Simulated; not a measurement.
Theory: DFT PBE, scalar-relativistic, plane waves, PAW. Cutoff 420 eV, Γ-centred meshes of about 0.25 Å⁻¹ or finer for metals and 0.3 Å⁻¹ for insulators (2π included), Gaussian smearing. No spin polarisation.

All energies are static (0 K, no zero-point motion).

Compare these two cells of W2Cl3, each relaxed at this level.

A.

```
W Cl
1.0
     3.14068    0.00000    0.00000
    -1.57034    2.71991    0.00000
     0.00000    0.00000   11.73420
W Cl
2 3
Direct
  0.33333 0.66667 0.58159
  0.66667 0.33333 0.41841
  0.66667 0.33333 0.73226
  0.33333 0.66667 0.26774
  0.00000 0.00000 0.00000
```

B.

```
W Cl
1.0
     6.94080    0.00000    0.00000
    -3.47040    6.01091    0.00000
     0.00000    0.00000    7.36255
W Cl
4 6
Direct
  0.79776 0.20224 0.00000
  0.79776 0.59551 0.00000
  0.40449 0.20224 0.00000
  0.00000 0.00000 0.00000
  0.50141 0.49859 0.77848
  0.50141 0.00281 0.77848
  0.99719 0.49859 0.77848
  0.50141 0.49859 0.22152
  0.50141 0.00281 0.22152
  0.99719 0.49859 0.22152
```

**Question.** Which is lower in energy, and by how much?

**Answer.** A is lower, by 235 meV/atom. A has space group P-3m1 (No. 164), 20.0 Å³/atom and no gap on its mesh; B has space group P-6m2 (No. 187), 30.7 Å³/atom and no gap. Counting Cl atoms around W (those within 1.25 times the shortest such distance or 1.15 times the sum of covalent radii; the shortest distance is added where it is long for a bond; a slash parts the counts of unlike sites), A has W 3 and B has W 4/12 from 3.8 Å. Both come from trial cells of a structure search.

Weakly bound directions are ill-defined at this level, which has no dispersion term (P-3m1, P-6m2), and this can change margins and order among such cells. Spin–orbit coupling, which can matter for W, is left out. In P-3m1 an odd number of electrons in the primitive cell allows no gap without spin; a larger cell or a magnetic state could open one. A magnetic state wasn't ruled out in cells without spin, among them P-3m1. A has imaginary phonons (to 126i cm⁻¹), so it is a saddle point at this level. Other cells relaxed within their symmetry can be saddle points.

Wall-clock times, where recorded: PBE cell relaxation (2 runs, 5 to 10 atoms), 83 s to 4.4 min each on one thread; PBE phonon run, 8.3 min on 3 threads. They ran on Intel Xeon at 2.7 GHz. Launch command of the longest: `dft run input.yaml --threads 3 --pin off --max-ram 7680MiB --backend cpu --events-out ev --progress --plain --runs-dir out`. The times give a sense of scale, and aren't a controlled comparison. The hosts were shared, so the times are rough. The program was a development build.
